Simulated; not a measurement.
Structure: Sn₃GeTe₄ on the sites of rhombohedral GeTe (relaxed group Cm), at its r2SCAN minimum. The symmetry is Cm (No. 8, monoclinic); a = 12.695 Å, b = 8.831 Å, c = 4.552 Å, β = 92.3° in the conventional setting, 31.87 Å³ an atom. Around Ge lie 3 Te at 2.84–2.85 Å; around Te lie 1 Ge at 2.84 Å and 5 Sn at 3.06–3.47 Å; around Sn lie 6 Te at 3.04–3.32 Å; around Te lie 1 Ge at 2.85 Å and 4 Sn at 3.05–3.43 Å; around Sn lie 6 Te at 3.01–3.47 Å; around Te lie 5 Sn at 3.01–3.30 Å.

```
Ge Te Sn
1.0
     6.34664   -4.41556    0.09018
     6.34664    4.41556    0.09018
    -0.25055    0.00000    4.54519
Ge Te Sn
1 4 3
Direct
  0.50739 0.50739 0.97019
  0.73049 0.73049 0.04237
  0.73074 0.24978 0.55367
  0.24978 0.73074 0.55367
  0.23980 0.23980 0.04379
  0.49743 0.99990 0.50502
  0.99990 0.49743 0.50502
  0.00246 0.00246 0.99427
```

3 runs of a PAW code on this cell differ in the functional (and in the settings that go with it). Levels are in eV from each run's valence top; v1 is the last filled band, c1 the first empty one.

Run A, mean stress -0.3 GPa (compression positive):

| point | v5 | v3 | v1 | c1 | c2 | c3 |
| --- | --- | --- | --- | --- | --- | --- |
| Γ | -2.10 | -2.06 | 0.00 | 0.41 | 0.72 | 0.89 |
| C | -2.17 | -1.75 | -0.61 | 1.12 | 1.40 | 2.01 |
| Y₂ | -2.26 | -1.74 | -0.93 | 1.24 | 1.44 | 1.71 |
| M₂ | -2.21 | -1.89 | -0.12 | 0.56 | 0.87 | 1.05 |
| D | -3.01 | -2.36 | -0.58 | 0.85 | 1.05 | 1.73 |
| A | -2.06 | -0.87 | -0.70 | 1.44 | 1.48 | 1.52 |

Run B, mean stress +0.8 GPa (compression positive):

| point | v5 | v3 | v1 | c1 | c2 | c3 |
| --- | --- | --- | --- | --- | --- | --- |
| Γ | -1.71 | -1.69 | 0.00 | 0.20 | 0.55 | 0.70 |
| C | -1.87 | -1.45 | -0.47 | 0.87 | 1.15 | 1.71 |
| Y₂ | -1.87 | -1.51 | -0.78 | 1.01 | 1.22 | 1.41 |
| M₂ | -1.82 | -1.52 | -0.09 | 0.35 | 0.68 | 0.86 |
| D | -2.58 | -1.98 | -0.48 | 0.63 | 0.80 | 1.45 |
| A | -1.69 | -0.75 | -0.59 | 1.17 | 1.18 | 1.27 |

Run C, mean stress 0.0 GPa (compression positive):

| point | v5 | v3 | v1 | c1 | c2 | c3 |
| --- | --- | --- | --- | --- | --- | --- |
| Γ | -2.02 | -1.99 | 0.00 | 0.29 | 0.56 | 0.70 |
| C | -2.09 | -1.69 | -0.61 | 0.91 | 1.15 | 1.75 |
| Y₂ | -2.16 | -1.69 | -0.91 | 1.02 | 1.18 | 1.45 |
| M₂ | -2.12 | -1.81 | -0.13 | 0.43 | 0.65 | 0.80 |
| D | -2.86 | -2.27 | -0.59 | 0.67 | 0.83 | 1.48 |
| A | -1.98 | -0.86 | -0.69 | 1.18 | 1.20 | 1.23 |

**Question.** Match the runs to PBE, r2SCAN, HSE06.

**Answer.** A is HSE06, B is PBE, C is r2SCAN. In order of the gap: PBE 0.20, r2SCAN 0.29, HSE06 0.41 eV.

The cell comes from a prototype generator: it can be a known phase or a hypothetical one. Spin polarisation is off.

Spin-orbit coupling is left out, which matters wherever the heavy atoms make up the band edges.

The program warns that its thresholds are loose for a hybrid's stress.

The meshes of the hybrids are coarse, so their gaps aren't converged to the digits shown.

Wall time of the runs with 8 atoms in the input: PBE band structure, 67 s; r2SCAN single point, 73 s; PBE relaxation, 3.2 min; HSE06 single point, 5.4 min; r2SCAN relaxation, 6.7 min. They ran on 4 threads of Arm Neoverse N1. Launch command: `dft run input.yaml --threads 4 --pin off --max-ram 6451MiB --backend cpu --events-out ev --progress --plain --runs-dir out`. The times give a sense of scale, and aren't a controlled comparison. The hosts were shared, and the program was a development build.
